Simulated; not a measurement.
Theory: DFT PBE, scalar-relativistic, plane waves, PAW. Settings: cutoff 420 eV, Γ-centred meshes spaced at most about 0.3 Å⁻¹, and about 0.25 Å⁻¹ or finer for metals (2π included), Gaussian smearing. Collinear spin in cells that started with moments and kept them past the coarse steps, no spin elsewhere.

These are static total energies at zero pressure. All come from trial cells, and lower structures may exist.

Question: These unrelaxed guesses for GdSc2F3 are each relaxed within their symmetry. Order them by the energy at which they end, lowest first.
1.

```
CELL_PARAMETERS angstrom
4.17994 0.00000 0.00000
-2.08997 3.61993 0.00000
0.00000 0.00000 7.97761
ATOMIC_POSITIONS crystal
Gd 0.00000 0.00000 0.00000
Sc 0.33333 0.66667 0.50000
Sc 0.66667 0.33333 0.50000
F 0.33333 0.66667 0.00000
F 0.66667 0.33333 0.00000
F 0.00000 0.00000 0.50000
```

2.

```
CELL_PARAMETERS angstrom
4.95541 0.00000 0.00000
-2.47771 4.29151 0.00000
0.00000 0.00000 5.35193
ATOMIC_POSITIONS crystal
Gd 0.00000 0.00000 0.50000
Sc 0.66667 0.33333 0.80115
Sc 0.33333 0.66667 0.19885
F 0.50000 0.50000 0.00000
F 0.00000 0.50000 0.00000
F 0.50000 0.00000 0.00000
```

3.

```
CELL_PARAMETERS angstrom
4.77072 0.00000 0.00000
-2.38536 4.13156 0.00000
0.00000 0.00000 5.15108
ATOMIC_POSITIONS crystal
Gd 0.00000 0.00000 0.50000
Sc 0.33333 0.66667 0.50000
Sc 0.66667 0.33333 0.50000
F 0.33333 0.66667 0.00000
F 0.66667 0.33333 0.00000
F 0.00000 0.00000 0.00000
```

Answer: 3 (ends in P6/mmm, 0 meV/atom), 1 (ends in P6/mmm, 268 meV/atom), 2 (ends in P-3m1, 297 meV/atom).

In such compounds of Gd a zero gap at this level may well be an artefact, since no Hubbard U is applied. Another magnetic order may lie lower. Cells relaxed within their symmetry can be saddle points. Some structure types and database cells were kept out of the candidates from the start, so a known form may be missing.

Run times: 3 of the runs behind this (PBE cell relaxation; inputs of 6 atoms) took 2.9 to 7.4 min of wall time each, on one thread of Intel Xeon Platinum 8259CL (Skylake/Cascade Lake). Launch command: `dft run input.yaml --threads 1 --pin off --max-ram 2560MiB --backend cpu --events-out ev --progress --plain --runs-dir out`. The hosts were shared, so the times are rough. The program was a development build.
